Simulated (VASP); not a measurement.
Write the native input for VASP 6.6.1 that does the following.

* Task: relaxation of the atoms
* Functional: LDA
* Potentials or basis: VASP PAW LDA potentials, release 64 (Ga_d, P)
* Cutoff: 520 eV
* k mesh: 9 × 6 × 1
* Occupations: gaussian, width 0.05 eV
* Spin: no spin polarisation
* Dipole correction: yes
* Further INCAR settings: ALGO = Normal; EDIFF = 1e-07; IBRION = 2; EDIFFG = -0.02; NSW = 90

The structure of GaP lies in POSCAR:

```
GaP
1.0
    3.8135683000      0.0000000000      0.0000000000
    0.0000000000      5.3932000000      0.0000000000
    0.0000000000      0.0000000000     30.2084777900
Ga P
6 6
Direct
    0.0000000000      0.0000000000      0.3421971400
    0.5000000000      0.5000000000      0.4053169700
    0.0000000000      0.0000000000      0.4684400900
    0.5000000000      0.5000000000      0.5315599100
    0.0000000000      0.0000000000      0.5946797400
    0.5000000000      0.5000000000      0.6578028600
    0.5000000000      0.2500000000      0.3421971400
    0.0000000000      0.7500000000      0.4053169700
    0.5000000000      0.2500000000      0.4684400900
    0.0000000000      0.7500000000      0.5315599100
    0.5000000000      0.2500000000      0.5946797400
    0.0000000000      0.7500000000      0.6578028600
```

The cell was built by a generator and needn't be a form met in nature.

The input as run:

INCAR

```
SYSTEM = GaP
ALGO = Normal
DIPOL = 0.5 0.5 0.500
EDIFF = 1E-7
EDIFFG = -0.02
ENCUT = 520
IBRION = 2
IDIPOL = 3
ISIF = 2
ISMEAR = 0
KPAR = 4
LASPH = .True.
LCHARG = .False.
LDIPOL = .True.
LREAL = .False.
LWAVE = .False.
NELM = 120
NSW = 90
PREC = Accurate
SIGMA = 0.05
```

KPOINTS

```
k-points
0
Gamma
  9 6 1
  0 0 0
```

Potentials or basis: VASP PAW LDA potentials, release 64 (Ga_d, P).

Command:

```sh
$ cat potpaw_LDA.64/Ga_d/POTCAR potpaw_LDA.64/P/POTCAR > POTCAR
$ mpirun -np 4 vasp_std > vasp.out
```

It gave:

```
Energy gained by relaxing    : 114.1 meV/atom
Ionic steps                  : 18
Largest force after relaxing : 0.015 eV/Å
Band gap on the k mesh       : 0.94 eV, indirect (least direct gap 1.59 eV)
```

Wall time 57 min on 4 MPI ranks on Intel(R) Xeon(R) Platinum 8488C (Sapphire Rapids), on a shared host, peak memory 0.9 GiB a rank.
